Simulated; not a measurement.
The calculation used an electronic-structure code, DFT PBE, scalar-relativistic, plane waves, PAW. All cells share a 420 eV cutoff and Γ-centred k meshes spaced at most about 0.3 Å⁻¹ (about 0.25 or finer for metals, 2π included). No spin polarisation.

All energies are static (0 K, no zero-point motion).

Question: Which of these relaxed structures of MgCd2SeS2 is the lowest in energy?
A.

```xyz
6
Lattice="5.2734 0.0000 0.0000 0.0000 5.2734 0.0000 0.0000 0.0000 5.4523" Properties=species:S:1:pos:R:3 pbc="T T T"
Mg    0.0000    0.0000    0.0000
Cd    0.0000    2.6367    2.7262
Cd    2.6367    0.0000    2.7262
Se    0.0000    0.0000    2.7262
S     2.6367    2.6367    4.1364
S     2.6367    2.6367    1.3159
```

B.

```xyz
6
Lattice="-2.3596 2.3596 7.5301 2.3596 -2.3596 7.5301 2.3596 2.3596 -7.5301" Properties=species:S:1:pos:R:3 pbc="T T T"
Mg    0.0000    0.0000    0.0000
Cd    0.0000    0.0000    4.8125
Cd    0.0000    0.0000   10.2478
Se    0.0000    0.0000    7.5301
S     2.3596    0.0000    3.7651
S     0.0000    2.3596    3.7651
```

C.

```xyz
6
Lattice="3.7520 0.0000 0.0000 0.0000 3.7520 0.0000 0.0000 0.0000 11.2173" Properties=species:S:1:pos:R:3 pbc="T T T"
Mg    0.0000    0.0000    0.0000
Cd    1.8760    0.0000    6.7992
Cd    0.0000    1.8760    4.4182
Se    1.8760    1.8760    0.0000
S     1.8760    0.0000    4.0922
S     0.0000    1.8760    7.1251
```

D.

```xyz
6
Lattice="4.6875 0.0000 0.0000 -2.3438 4.0595 0.0000 0.0000 0.0000 8.1581" Properties=species:S:1:pos:R:3 pbc="T T T"
Mg    2.3438    1.3532    0.0000
Cd    0.0000    2.7063    0.0000
Cd    0.0000    2.7063    4.0790
Se    0.0000    0.0000    4.0790
S     0.0000    0.0000    1.4090
S     0.0000    0.0000    6.7490
```

Answer: C. The next of these, B, lies 0.34 eV/atom higher. Forms: C P-4m2; B I4/mmm; A P4/mmm; D P-6m2. Counting S or Se atoms around Cd and Mg (for each partner element, those within 1.25 times its shortest distance or 1.15 times the sum of covalent radii, where it is the nearest in units of that sum or under 1.3; a plus sign parts groups by distance over the sum of covalent radii; the shortest distance is added where it exceeds 1.18 times the sum of covalent radii; a slash parts the counts of unlike sites): C has Mg 4, Cd 5; B has Mg 4 from 3.3 Å, Cd 5; A has Mg 2, Cd 2+4; D has Mg 6 from 3.1 Å, Cd 3/6 from 3.1 Å. All come from invented guesses.

The k mesh leaves some 4 meV/atom of noise in the energy of each metallic cell. No dispersion correction is applied, so the spacing and binding between layers, chains or molecules are poorly described (P-4m2), and this can change margins and order among such cells. Cells relaxed within their symmetry can be saddle points. Some candidate types were left out of the draw beforehand, so a known form may be missing.
